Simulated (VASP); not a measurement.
Hf2Sb:

```
CELL_PARAMETERS angstrom
4.64470 0.00000 0.00000
0.00000 4.64470 0.00000
0.00000 0.00000 3.06274
ATOMIC_POSITIONS crystal
Hf 0.50000 0.00000 0.50000
Hf 0.00000 0.50000 0.50000
Sb 0.00000 0.00000 0.00000
```

The cell was built by a generator and needn't be a form met in nature.

| Property | Result |
| --- | --- |
| Program | VASP 6.6.1 |
| Task | relaxation of cell and atoms |
| Functional | LDA |
| Potentials or basis | VASP PAW LDA potentials, release 64 (Hf_pv, Sb) |
| Cutoff | 600 eV |
| k mesh | 6 × 6 × 9 |
| Occupations | methfessel-paxton, width 0.2 eV |
| Spin | no spin polarisation |

At the start: pressure 11.5 GPa; volume 22.02 Å³/atom.

Task: Where does the relaxation end?

Result: Over 11 steps the energy falls by 344.5 meV/atom and the volume is 23.86 Å³/atom (+8.3 %); space group P4/mmm (No. 123, to 0.05 Å).

Step by step:
```tsv
step	energy change (eV)	largest force (eV/Å)	pressure (GPa)	volume (Å³)
1	0.0000	0.0000	11.53	66.07
2	-0.2082	0.0000	-11.10	82.12
3	-0.4118	0.0000	-3.99	74.80
4	-0.8256	0.0000	-2.74	73.43
5	-1.0186	0.0000	-0.09	71.57
6	-1.0287	0.0000	1.47	70.62
7	-1.0306	0.0000	1.16	70.81
8	-1.0262	0.0000	-1.60	72.69
9	-1.0332	0.0000	0.08	71.52
10	-1.0333	0.0000	0.02	71.56
11	-1.0334	0.0000	-0.03	71.58
```

Final structure:
```yaml
crystal:
  lattice:
    - [4.28282, 0.00000, 0.00000]
    - [0.00000, 4.28282, 0.00000]
    - [0.00000, 0.00000, 3.90248]
  atoms:
    - { symbol: Hf, position: [0.50000, 0.00000, 0.50000] }
    - { symbol: Hf, position: [0.00000, 0.50000, 0.50000] }
    - { symbol: Sb, position: [0.00000, 0.00000, 0.00000] }
```

Cost: the LDA cell relaxation behind this (3 atoms in its input) took 3.3 min on one MPI rank of Intel Xeon 6975P-C (Granite Rapids). Command: `mpirun -np 1 vasp_std > vasp.out`. The host was shared, so the time is rough.
